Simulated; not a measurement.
Method: DFT PBE, scalar-relativistic, plane waves, PAW. All cells share a 420 eV cutoff and Γ-centred k meshes spaced at most about 0.3 Å⁻¹ (about 0.25 or finer for metals, 2π included). No spin polarisation.

Each guess is relaxed in cell and atoms at zero pressure, on a coarse mesh first where it starts far from rest and then on a converged one. The steps can't lower the symmetry of the start, but it can rise. Energies are static (0 K, no zero-point motion).

Two unrelaxed guesses for AlB2Sb3:

Guess 1.

```yaml
crystal:
  lattice:
    - [4.05251, 0.00000, 0.00000]
    - [-2.02625, 3.50958, 0.00000]
    - [0.00000, 0.00000, 9.10020]
  atoms:
    - { symbol: Al, position: [0.00000, 0.00000, 0.00000] }
    - { symbol: B, position: [0.33333, 0.66667, 0.00000] }
    - { symbol: B, position: [0.00000, 0.00000, 0.50000] }
    - { symbol: Sb, position: [0.00000, 0.00000, 0.76409] }
    - { symbol: Sb, position: [0.00000, 0.00000, 0.23591] }
    - { symbol: Sb, position: [0.66667, 0.33333, 0.00000] }
```

Guess 2.

```yaml
crystal:
  lattice:
    - [3.85303, 0.00000, 0.00000]
    - [-1.92651, 3.33682, 0.00000]
    - [0.00000, 0.00000, 9.43795]
  atoms:
    - { symbol: Al, position: [0.00000, 0.00000, 0.25000] }
    - { symbol: B, position: [0.66667, 0.33333, 0.58333] }
    - { symbol: B, position: [0.33333, 0.66667, 0.91667] }
    - { symbol: Sb, position: [0.00000, 0.00000, 0.00000] }
    - { symbol: Sb, position: [0.66667, 0.33333, 0.33333] }
    - { symbol: Sb, position: [0.33333, 0.66667, 0.66667] }
```

**Question.** Where do they end, and which end is lower?

**Answer.** Guess 2 ends lower, by 1.00 eV/atom. Guess 1: P-6m2 at 21.6 Å³/atom → P-6m2 at 29.6 Å³/atom; Guess 2: P3m1 at 20.2 Å³/atom → P3m1 at 22.0 Å³/atom. The shortest distance is 2.05 Å (B–Sb) in the end of guess 1 and 2.29 Å (B–Sb) in the end of guess 2. End of guess 1. Conventional cell: a = 4.619 Å, c = 9.607 Å. Al has 3 B at 2.67 Å and 5 Sb at 2.67–2.76 Å; around B on its first site lie 3 Sb at 2.67 Å and 3 Al at 2.67 Å; Sb on a site of symmetry 3m has 1 B at 2.05 Å and 1 Al at 2.76 Å; 2 more sites not described. End of guess 2. Conventional cell: a = 3.923 Å, c = 9.900 Å. Around Al lie 4 Sb at 2.55–2.69 Å; B on its first site has 4 Sb at 2.29–2.38 Å; Sb on its first site has 4 B at 2.29–2.37 Å; 3 more sites not described.

Ends held by symmetry can be saddle points. Neither end is the lowest form computed: that has Al and B ordered on wurtzite sites, space group Cmc2_1 (No. 36) and lies 76 meV/atom below the better end. Even the lowest of the cells shown lies +0.36 eV/atom against the elements. Spin–orbit coupling, which can matter for Sb, is left out. Some types were kept out of the candidates beforehand, so the set may lack a known form.
